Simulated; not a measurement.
Levels of theory for SnGeTe2 (ordering on rocksalt)

All numbers come from a PAW code. These are computed values for a non-magnetic cell that may be hypothetical; none is a measurement.

The cell is an ordered 4-atom cell of SnGeTe2 on the rocksalt lattice (R-3m); cell and atoms were relaxed with r2SCAN. The symmetry is R-3m (No. 166, trigonal); a = 4.362 Å, c = 21.444 Å in the conventional setting, 29.44 Å³ an atom. Around Ge lie 6 Te at 3.02 Å; around Sn lie 6 Te at 3.16 Å; around Te lie 3 Ge at 3.02 Å and 3 Sn at 3.16 Å.

```xyz
4
Lattice="2.1810 1.2592 7.1479 -2.1810 1.2592 7.1479 0.0000 -2.5184 7.1479" Properties=species:S:1:pos:R:3 pbc="T T T"
Ge    2.1810    1.2592    7.1479
Sn    0.0000    0.0000   10.7219
Te    0.0000    0.0000    5.4852
Te    0.0000    0.0000   15.9586
```

Relaxed lattice by functional, symmetry kept:
```tsv
functional	k mesh	a (Å)	c (Å)	volume (Å³/atom)
PBE	6×6×6	4.387	21.578	29.97
r2SCAN	6×6×6	4.362	21.444	29.44
```

Band edges at fixed r2SCAN geometry:
```csv
level,k mesh,gap (eV),kind,edges,least direct gap (eV),rough cost
PBE,8×8×8,0.23,indirect,Γ → F,0.25,19 core-seconds
PBE+SOC,8×8×8,0.05,indirect,Γ → F,0.09,2.7 core-minutes
r2SCAN,8×8×8,0.25,indirect,Γ → F,0.29,40 core-seconds
```
PBE, PBE+SOC: smearing of 0.02 eV; the others have fixed occupations.
Wave cutoffs: 420 eV, 500 eV (r2SCAN).
Costs come from shared machines and give only the order; PBE's includes the band path. The runs had 2 threads of AMD EPYC 7R43 64-Core Processor (Zen 3) (shared host).

r2SCAN gives an indirect gap of 0.25 eV, from Γ to F; the least direct gap is 0.29 eV at F. Spin-orbit coupling changes the PBE gap by -0.182 eV, to 0.05 eV. With so small a gap spin-orbit coupling can invert the bands, which the size of the gap doesn't show: the edges may have crossed and parted again.

For gaps to 0.1 eV, spin-orbit coupling (up to 0.182 eV on PBE's least or direct gap) has to be included. Direct and least gap lie within 0.04 eV at some levels, so the kind of gap isn't settled.

Only the levels marked +SOC include spin-orbit coupling.

Gaps or overlaps of about a tenth of an eV are at the limit of these meshes: between the points read a gap can be smaller or closed.
